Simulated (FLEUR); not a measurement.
# 1 ML Co on Nb(110), 1 substrate layers: from one collinear state to anisotropy, exchange couplings and Dzyaloshinskii–Moriya interaction

Wanted: anisotropy, exchange couplings and Dzyaloshinskii–Moriya interaction for 1 ML Co on Nb(110), 1 substrate layers, with the cost of each step.

Main program and level: FLEUR MaX-R8.1; LDA (VWN); all-electron FLAPW film, Dirac cores, scalar-relativistic bands.

## (1) Starting point

The cell holds 2 atoms: 1 Nb and 1 Co. Cell: a = 2.882 Å, b = 2.882 Å, c = 16.115 Å, α = 90.0°, β = 90.0°, γ = 109.5°. Pseudomorphic film on a typed substrate lattice, hard-sphere layer spacings, unrelaxed. Vacuum lies along c.

Coordinates:

```cif
data_structure
_symmetry_space_group_name_H-M 'P 1'
_symmetry_Int_Tables_number 1
_cell_length_a 2.8820
_cell_length_b 2.8820
_cell_length_c 16.1149
_cell_angle_alpha 90.000
_cell_angle_beta 90.000
_cell_angle_gamma 109.471
_cell_volume 126.20
loop_
_atom_site_label
_atom_site_type_symbol
_atom_site_fract_x
_atom_site_fract_y
_atom_site_fract_z
_atom_site_occupancy
Nb1 Nb 0.00000 0.00000 0.43438 1
Co2 Co 0.50000 0.50000 0.56562 1
```

## (2) The magnetic state

The force theorems are single passes in this state's potential, so it has to be converged first.

No symmetry is used, so that later steps may turn the spins freely; k and −k are joined. FLEUR takes the sheet as a true film: the images along c are dropped, heights are typed in bohr, and the vacuum on both sides is semi-infinite. inpgen writes inp.xml from crystal.txt; cutoffs, mixing, functional, smearing and local orbitals are then set in the file. The k list scf (kpts.xml, not shown) is a Γ-centred 12×12×1 mesh; where the ranks do not divide the number of points, some are split in two of half the weight.

inp.xml reads:

```
<?xml version="1.0" encoding="UTF-8" standalone="no"?>
<fleurInput fleurInputVersion="0.39">
   <comment>
      NbCo
   </comment>
   <calculationSetup>
      <cutoffs Kmax="3.6" Gmax="10.8" GmaxXC="10.8" numbands="0"/>
      <scfLoop itmax="120" minDistance="0.00002" maxIterBroyd="15" imix="Anderson" alpha="0.03" precondParam="0.0" spinf="2.0" sdNocoIR="T"/>
      <coreElectrons ctail="F" frcor="F" kcrel="0" coretail_lmax="0"/>
      <xcFunctional name="vwn" relativisticCorrections="F"/>
      <magnetism jspins="2" l_noco="F" l_ss="F">
         <qss>0.0 0.0 0.0</qss>
         <mtNocoParams l_mperp="F" l_mtNocoPot="F" l_relaxSQA="F" mag_mixing_scheme="0" mix_RelaxWeightOffD="1.0" l_constrained="F" mix_constr="1.0"/>
         <sourceFreeMag l_sourceFree="F" l_scaleMag="F" mag_scale="1.0"/>
      </magnetism>
      <soc l_soc="F" theta="0.0" phi="0.0" spav="F"/>
      <expertModes spex="0" secvar="F"/>
      <geometryOptimization l_f="F" forcealpha="1.0" forcemix="BFGS" epsdisp="0.00001" epsforce="0.00001"/>
      <ldaU l_linMix="F" mixParam="0.05" spinf="1.0"/>
   </calculationSetup>
   <cell>
      <bzIntegration valenceElectrons="30.0" mode="hist" fermiSmearingEnergy="0.00293995">
         <kPointListSelection listName="scf"/>
         <xi:include xmlns:xi="http://www.w3.org/2001/XInclude" href="kpts.xml"> </xi:include>
      </bzIntegration>
      <xi:include xmlns:xi="http://www.w3.org/2001/XInclude" href="sym.xml"> </xi:include>
      <filmLattice scale="1.0" dVac="9.64" dTilda="12.14">
         <bravaisMatrixFilm>
            <row-1>    3.1444097850281700    -4.4468676116123529</row-1>
            <row-2>    3.1444097850281700     4.4468676116123529</row-2>
         </bravaisMatrixFilm>
         <vacuumEnergyParameters vacuum="1" spinUp="-.25" spinDown="-.25"/>
         <vacuumEnergyParameters vacuum="2" spinUp="-.25" spinDown="-.25"/>
      </filmLattice>
   </cell>
   <atomSpecies>
      <species name="Niobium (Nb)" element="Nb" atomicNumber="41">
         <mtSphere radius="2.42" gridPoints="801" logIncrement="0.016"/>
         <atomicCutoffs lmax="10" lnonsphr="8"/>
         <electronConfig flipSpins="F">
            <coreConfig>(1s1/2) (2s1/2) (2p1/2) (2p3/2) (3s1/2) (3p1/2) (3p3/2) (3d3/2) (3d5/2)</coreConfig>
            <valenceConfig>(4s1/2) (4p1/2) (4p3/2) (5s1/2) (4d3/2) (4d5/2)</valenceConfig>
            <stateOccupation state="(5s1/2)" spinUp="0.500000" spinDown="0.500000"/>
            <stateOccupation state="(4d3/2)" spinUp="0.800000" spinDown="0.800000"/>
            <stateOccupation state="(4d5/2)" spinUp="1.200000" spinDown="1.200000"/>
         </electronConfig>
         <energyParameters s="5" p="5" d="4" f="4"/>
         <lo type="SCLO" l="0" n="4" eDeriv="0"/>
         <lo type="SCLO" l="1" n="4" eDeriv="0"/>
      </species>
      <species name="Cobalt (Co2.000" element="Co" atomicNumber="27">
         <mtSphere radius="2.42" gridPoints="801" logIncrement="0.015"/>
         <atomicCutoffs lmax="10" lnonsphr="8"/>
         <electronConfig flipSpins="F">
            <coreConfig>(1s1/2) (2s1/2) (2p1/2) (2p3/2)</coreConfig>
            <valenceConfig>(3s1/2) (3p1/2) (3p3/2) (4s1/2) (3d3/2) (3d5/2)</valenceConfig>
            <stateOccupation state="(3d3/2)" spinUp="1.5" spinDown="1.3"/>
            <stateOccupation state="(3d5/2)" spinUp="3.0" spinDown="1.2"/>
         </electronConfig>
         <energyParameters s="4" p="4" d="3" f="4"/>
         <lo type="SCLO" l="0" n="3" eDeriv="0"/>
         <lo type="SCLO" l="1" n="3" eDeriv="0"/>
      </species>
   </atomSpecies>
   <atomGroups>
      <atomGroup species="Niobium (Nb)">
         <filmPos label="                   1">.0000000000 .0000000000 -1.9983114007</filmPos>
         <force calculate="T" relaxXYZ="TTT"/>
         <nocoParams  alpha="0.0" beta="0.0"/>
      </atomGroup>
      <atomGroup species="Cobalt (Co2.000">
         <filmPos label="                   2">1.000/2.000 1.000/2.000 1.9983114007</filmPos>
         <force calculate="T" relaxXYZ="TTT"/>
         <nocoParams  alpha="0.0" beta="0.0"/>
      </atomGroup>
   </atomGroups>
   <output dos="F" band="F" slice="F">
      <bandDOS minEnergy="-.5*Htr" maxEnergy="0.5*Htr" sigma="0.015" storeEVData="T"/>
      <plotting iplot="0" polar="F">
         <plot TwoD="T" vec1="  1.0  0.0  0.0" vec2="  0.0  1.0  0.0" vec3="  0.0  0.0  1.0" zero="  0.0  0.0 -0.5" file="plot"/>
      </plotting>
      <moessbauerParams electricFieldGradient="F" isomerShift="F" coreHyperfine="F" valenceHyperfine="F"/>
   </output>
</fleurInput>
```

crystal.txt reads:

```
NbCo
&input film=T cartesian=F /
1.66395000000  -2.35318100000  0.00000000000
1.66395000000  2.35318100000  0.00000000000
0.00000000000  0.00000000000  1.00000000000
1.8897261246
1.0 1.0 1.0

2
41 0.00000000000  0.00000000000  -1.99831140070
27 0.50000000000  0.50000000000  1.99831140070 : 2.000

&kpt div1=12 div2=12 div3=1 gamma=T /
```

On the command line:

```
$ OMP_NUM_THREADS=1 inpgen -f crystal.txt -nosym -noco > inpgen.log  # inp.xml is then edited as shown
$ OMP_NUM_THREADS=1 mpirun -n 4 fleur_MPI > fleur.log
```

The program printed:

```text
Welcome to FLEUR        (www.flapw.de)
      MaX-Release 8.1          (www.max-centre.eu)

 ========== k-point set info ==========
 Selected k-point list: scf
 k-point list type: mesh
 0 x 0 x 0
 Number of k points: 76

 ------------Calculation Setup---------------------------
 Number of MPI-tasks      :            4
 Number of PE/node        :            4
 Number of OMP-threads    :            1
 k-points in parallel     :            4
 pe's per k-point         :            1
 No of k-point loops      :           19
 Eigenvalue solver        :       lapack
 Number of basis functions:          286
 Approximate size of matrices (H+S) per k-point:         0.002 GB
 --------------------------------------------------------
 Iteration:     1   Distance:      36.41225172 me/bohr^3
 Iteration:     2   Distance:      13.75321430 me/bohr^3
 Iteration:     3   Distance:      16.42806119 me/bohr^3
 Iteration:     4   Distance:      11.74556515 me/bohr^3
 Iteration:     5   Distance:       7.46215496 me/bohr^3
 Iteration:     6   Distance:      10.28464675 me/bohr^3
 Iteration:     7   Distance:       3.22758383 me/bohr^3
 Iteration:     8   Distance:       3.20473176 me/bohr^3
 Iteration:     9   Distance:       1.98938891 me/bohr^3
 Iteration:    10   Distance:       1.71664056 me/bohr^3
[... 19 iterations left out ...]
 Iteration:    30   Distance:       0.00066043 me/bohr^3
 Iteration:    31   Distance:       0.00089651 me/bohr^3
 Iteration:    32   Distance:       0.00072861 me/bohr^3
 Iteration:    33   Distance:       0.00041701 me/bohr^3
 Iteration:    34   Distance:       0.00030251 me/bohr^3
 Iteration:    35   Distance:       0.00012746 me/bohr^3
 Iteration:    36   Distance:       0.00017281 me/bohr^3
 Iteration:    37   Distance:       0.00019451 me/bohr^3
 Iteration:    38   Distance:       0.00002650 me/bohr^3
 Iteration:    39   Distance:       0.00000989 me/bohr^3

 ********************************************************************
 Run finished successfully
 Stop message:
   all done
 ********************************************************************

--- out.xml (last complete iteration) ---
<iteration numberForCurrentRun="   39" overallNumber="   39">
         [... left out ...]
         <bandgap value="0.0000000000" units="eV"/>
         <sumValenceSingleParticleEnergies value="-36.2640456186" units="Htr"/>
         <FermiEnergy value="-0.1639131377" units="Htr"/>
         <valenceDensity>
            <mtCharges spin="1">
               <mtCharge atomType="1" total="5.3267561" s="1.1068659" p="2.9889182" d="1.2205191" f="0.0085353"/>
               <mtCharge atomType="2" total="8.7992632" s="1.2192889" p="3.1101764" d="4.4636539" f="0.0047783"/>
            </mtCharges>
            <mtCharges spin="2">
               <mtCharge atomType="1" total="5.2989978" s="1.1092361" p="2.9896475" d="1.1899659" f="0.0085227"/>
               <mtCharge atomType="2" total="7.1438376" s="1.2113878" p="3.1199714" d="2.8059184" f="0.0052029"/>
            </mtCharges>
            <spinDependentCharge spin="1" total="15.8475016" interstitial="1.5696955" mtSpheres="14.1260192" vacuum1="0.0390171" vacuum2="0.1127698"/>
            <spinDependentCharge spin="2" total="14.1524986" interstitial="1.5843023" mtSpheres="12.4428354" vacuum1="0.0411285" vacuum2="0.0842324"/>
            <totalCharge value="30.0000001924"/>
         </valenceDensity>
         [... left out ...]
         <allElectronCharges>
            <spinDependentCharge spin="1" total="34.8475016" interstitial="1.5696973" mtSpheres="33.1260174" vacuum1="0.0390171" vacuum2="0.1127698"/>
            <spinDependentCharge spin="2" total="33.1524986" interstitial="1.5843041" mtSpheres="31.4428336" vacuum1="0.0411285" vacuum2="0.0842324"/>
            <totalCharge value="68.0000001927"/>
         </allElectronCharges>
         <magneticMomentsInMTSpheres units="muBohr">
            <globalMagMoment atomType="1" vec="0.00000   0.00000   0.02776"/>
            <localMagMoment atomType="1" vec="0.00000   0.00000   0.02776"/>
            <globalMagMoment atomType="2" vec="0.00000   0.00000   1.65543"/>
            <localMagMoment atomType="2" vec="0.00000   0.00000   1.65543"/>
         </magneticMomentsInMTSpheres>
         <moessbauerParams unitsHFF="kG" unitsIS="e/bohr^3" unitsEFG="Htr/bohr^2">
         </moessbauerParams>
         <totalEnergy value="    -5207.4915148027" units="Htr">
            <sumOfEigenvalues value="    -3099.7486631464">
               <coreElectrons value="-3063.4846175278"/>
               <valenceElectrons value="-36.2640456186"/>
            </sumOfEigenvalues>
            <densityCoulombPotentialIntegral value="-8231.1636126272"/>
            <densityEffectivePotentialIntegral value="-8459.2200707814"/>
            <chargeDenXCDenIntegral value="-172.1324517551"/>
            <FockExchangeEnergyValence value="0.0000000000"/>
            <FockExchangeEnergyCore value="0.0000000000"/>
            <atomTypeDependentContributions atomType="1">
               <electronNucleiInteractionDifferentMTs value="4594.5203114727"/>
               <MadelungTerm value="-14.6403528351"/>
            </atomTypeDependentContributions>
            <atomTypeDependentContributions atomType="2">
               <electronNucleiInteractionDifferentMTs value="1665.8433127326"/>
               <MadelungTerm value="-4.2446873285"/>
            </atomTypeDependentContributions>
            <tkbTimesEntropy value="0.0034056562"/>
            <freeEnergy value="-5207.4949204589"/>
            <extrapolationTo0K value="-5207.4932176308"/>
         </totalEnergy>
         <densityConvergence units="me/bohr^3">
            <chargeDensity spin="1" distance="0.0000062080"/>
            <chargeDensity spin="2" distance="0.0000065311"/>
            <overallChargeDensity distance="0.0000080335"/>
            <spinDensity distance="0.0000098920"/>
         </densityConvergence>
      </iteration>
```

Elapsed: 2 min, on 4 MPI ranks of Arm Neoverse V2, shared host; peak memory 0.79 GiB.

Read from the output:

```
free energy                                                       : -141703.1557 eV
program's band gap on this mesh (in a metal only a level spacing) : 0 eV
magnetization                                                     : 1.695 μB
final state                                                       : ferromagnetic
largest moment                                                    : 1.655 μB
```

After 39 cycles the largest moment stands at 1.66 μB.

## (3) Energy against the direction of the moments

Anisotropy is a small difference, so it is taken from sums over occupied states at a frozen potential, where most errors cancel.

One pass with spin–orbit coupling for each direction, from the saved density. The k list mae (kpts.xml, not shown) is a Γ-centred 24×24×1 mesh.

inp.xml: that of step 2 with these lines changed.

```diff
@@ -6,4 +6,4 @@
    <calculationSetup>
-      <cutoffs Kmax="3.6" Gmax="10.8" GmaxXC="10.8" numbands="0"/>
-      <scfLoop itmax="120" minDistance="0.00002" maxIterBroyd="15" imix="Anderson" alpha="0.03" precondParam="0.0" spinf="2.0" sdNocoIR="T"/>
+      <cutoffs Kmax="3.6" Gmax="10.8" GmaxXC="10.8" numbands="78"/>
+      <scfLoop itmax="1" minDistance="0.00002" maxIterBroyd="15" imix="Anderson" alpha="0.03" precondParam="0.0" spinf="2.0" sdNocoIR="T"/>
       <coreElectrons ctail="F" frcor="F" kcrel="0" coretail_lmax="0"/>
@@ -15,3 +15,3 @@
       </magnetism>
-      <soc l_soc="F" theta="0.0" phi="0.0" spav="F"/>
+      <soc l_soc="T" theta="0.0" phi="0.0" spav="F"/>
       <expertModes spex="0" secvar="F"/>
@@ -22,3 +22,3 @@
       <bzIntegration valenceElectrons="30.0" mode="hist" fermiSmearingEnergy="0.00293995">
-         <kPointListSelection listName="scf"/>
+         <kPointListSelection listName="mae"/>
          <xi:include xmlns:xi="http://www.w3.org/2001/XInclude" href="kpts.xml"> </xi:include>
@@ -83,2 +83,5 @@
    </output>
+   <forceTheorem>
+      <MAE theta="0.0 1.5707963 1.5707963 0.5235988 1.0471976" phi="0.0 0.0 1.5707963 0.0 0.0"/>
+   </forceTheorem>
 </fleurInput>
```

On the command line:

```
$ OMP_NUM_THREADS=1 mpirun -n 4 fleur_MPI -warn_only > fleur.log
```

The program printed:

```text
[banner, memory and clock lines left out]
Welcome to FLEUR        (www.flapw.de)
      MaX-Release 8.1          (www.max-centre.eu)

 ========== k-point set info ==========
 Selected k-point list: mae
 k-point list type: mesh
 0 x 0 x 0
 Number of k points: 576

 [... set-up left out ...]
 ********************************************************************
 Run finished successfully
 Stop message:
   Forcetheorem MAE
 ********************************************************************

--- out.xml (force theorem) ---
<Forcetheorem_MAE Angles="5" units="Htr">
            <Angle theta="0.0000000" phi="0.0000000" ev-sum="-36.267434727"/>
            <Angle theta="1.5707963" phi="0.0000000" ev-sum="-36.267446996"/>
            <Angle theta="1.5707963" phi="1.5707963" ev-sum="-36.267449199"/>
            <Angle theta="0.5235988" phi="0.0000000" ev-sum="-36.267437763"/>
            <Angle theta="1.0471976" phi="0.0000000" ev-sum="-36.267443915"/>
         </Forcetheorem_MAE>
```

The job ended after 1.9 min (4 MPI ranks; peak memory 1.2 GiB).

Anisotropy energies, by row:

```csv
axis,x,y,z,band energy less the first axis' (meV a cell)
z,0,0,1,0
x,1,0,0,-0.3339
y,0,1,0,-0.3938
30 degrees from z toward x,0.5,0,0.866,-0.08261
60 degrees from z toward x,0.866,0,0.5,-0.25
```

Shape anisotropy is not in these numbers.

## (4) Cone spirals

A wider cone gives larger energy differences but is a harder test of the force theorem; spirals of any q fit in this cell.

All spins tilt by 30° and precess with wavevector q. The points are the irreducible ones of a 6×6×1 mesh. The k list spirals (kpts.xml, not shown) is a Γ-centred 24×24×1 mesh.

inp.xml: that of step 3 with these lines changed.

```diff
@@ -6,3 +6,3 @@
    <calculationSetup>
-      <cutoffs Kmax="3.6" Gmax="10.8" GmaxXC="10.8" numbands="78"/>
+      <cutoffs Kmax="3.6" Gmax="10.8" GmaxXC="10.8" numbands="0"/>
       <scfLoop itmax="1" minDistance="0.00002" maxIterBroyd="15" imix="Anderson" alpha="0.03" precondParam="0.0" spinf="2.0" sdNocoIR="T"/>
@@ -10,3 +10,3 @@
       <xcFunctional name="vwn" relativisticCorrections="F"/>
-      <magnetism jspins="2" l_noco="F" l_ss="F">
+      <magnetism jspins="2" l_noco="T" l_ss="T">
          <qss>0.0 0.0 0.0</qss>
@@ -15,3 +15,3 @@
       </magnetism>
-      <soc l_soc="T" theta="0.0" phi="0.0" spav="F"/>
+      <soc l_soc="F" theta="0.0" phi="0.0" spav="F"/>
       <expertModes spex="0" secvar="F"/>
@@ -22,3 +22,3 @@
       <bzIntegration valenceElectrons="30.0" mode="hist" fermiSmearingEnergy="0.00293995">
-         <kPointListSelection listName="mae"/>
+         <kPointListSelection listName="spirals"/>
          <xi:include xmlns:xi="http://www.w3.org/2001/XInclude" href="kpts.xml"> </xi:include>
@@ -68,3 +68,3 @@
          <force calculate="T" relaxXYZ="TTT"/>
-         <nocoParams  alpha="0.0" beta="0.0"/>
+         <nocoParams  alpha="0.0" beta="0.5235988"/>
       </atomGroup>
@@ -73,3 +73,3 @@
          <force calculate="T" relaxXYZ="TTT"/>
-         <nocoParams  alpha="0.0" beta="0.0"/>
+         <nocoParams  alpha="0.0" beta="0.5235988"/>
       </atomGroup>
@@ -84,3 +84,17 @@
    <forceTheorem>
-      <MAE theta="0.0 1.5707963 1.5707963 0.5235988 1.0471976" phi="0.0 0.0 1.5707963 0.0 0.0"/>
+      <spinSpiralDispersion>
+         <q>0.00000000 0.00000000 0.00000000</q>
+         <q>0.00000000 0.16666667 0.00000000</q>
+         <q>0.00000000 0.33333333 0.00000000</q>
+         <q>0.00000000 0.50000000 0.00000000</q>
+         <q>0.16666667 0.16666667 0.00000000</q>
+         <q>0.16666667 0.33333333 0.00000000</q>
+         <q>0.16666667 0.50000000 0.00000000</q>
+         <q>0.16666667 -0.33333333 0.00000000</q>
+         <q>0.16666667 -0.16666667 0.00000000</q>
+         <q>0.33333333 0.33333333 0.00000000</q>
+         <q>0.33333333 0.50000000 0.00000000</q>
+         <q>0.33333333 -0.33333333 0.00000000</q>
+         <q>0.50000000 0.50000000 0.00000000</q>
+      </spinSpiralDispersion>
    </forceTheorem>
```

The program printed:

```text
[banner, memory and clock lines left out]
Welcome to FLEUR        (www.flapw.de)
      MaX-Release 8.1          (www.max-centre.eu)
 qss = 0 ; not a spin-spiral!

 ========== k-point set info ==========
 Selected k-point list: spirals
 k-point list type: mesh
 0 x 0 x 0
 Number of k points: 576

 [... set-up left out ...]
 ********************************************************************
 Run finished successfully
 Stop message:
   Forcetheorem:SpinSpiralDispersion
 ********************************************************************

--- out.xml (force theorem) ---
<Forcetheorem_SSDISP qvectors="13" units="Htr">
            <Entry q="1" ev-sum="-36.2641384"/>
            <Entry q="2" ev-sum="-36.2639183"/>
            <Entry q="3" ev-sum="-36.2636962"/>
            <Entry q="4" ev-sum="-36.2634907"/>
            <Entry q="5" ev-sum="-36.2639434"/>
            <Entry q="6" ev-sum="-36.2636353"/>
            <Entry q="7" ev-sum="-36.2634013"/>
            <Entry q="8" ev-sum="-36.2634580"/>
            <Entry q="9" ev-sum="-36.2637597"/>
            <Entry q="10" ev-sum="-36.2633236"/>
            <Entry q="11" ev-sum="-36.2630266"/>
            <Entry q="12" ev-sum="-36.2630635"/>
            <Entry q="13" ev-sum="-36.2627440"/>
         </Forcetheorem_SSDISP>
```

Run time: 9.2 min. Hardware: 4 MPI ranks; peak memory 1 GiB; 37 min of CPU time.

Spiral energies, by row:

```csv
q1,q2,q3,band energy less that at q = 0 (meV a cell)
0,0,0,0
0,0.1667,0,5.989
0,0.3333,0,12.03
0,0.5,0,17.62
0.1667,0.1667,0,5.306
0.1667,0.3333,0,13.69
0.1667,0.5,0,20.06
0.1667,-0.3333,0,18.51
0.1667,-0.1667,0,10.3
0.3333,0.3333,0,22.17
0.3333,0.5,0,30.25
0.3333,-0.3333,0,29.25
0.5,0.5,0,37.94
```

(Part 1 of 3 ends here.)

[Logs and program files are shortened in this print: banners, set-up blocks, solver, clock and traceback lines can be left out without a mark of their own.]

[Logs are printed without paths, hosts, clocks, repeated set-up lines and the standing remarks that a program may print on its own settings, such as how far it seeks lower states.]

[Hosts, paths, dates, database ids (printed as entryN), source tags and the programs' standing remarks are cut or masked in the printed files.]

[Where a cell is said to come from a database of computed structures, the database is the Materials Project.]
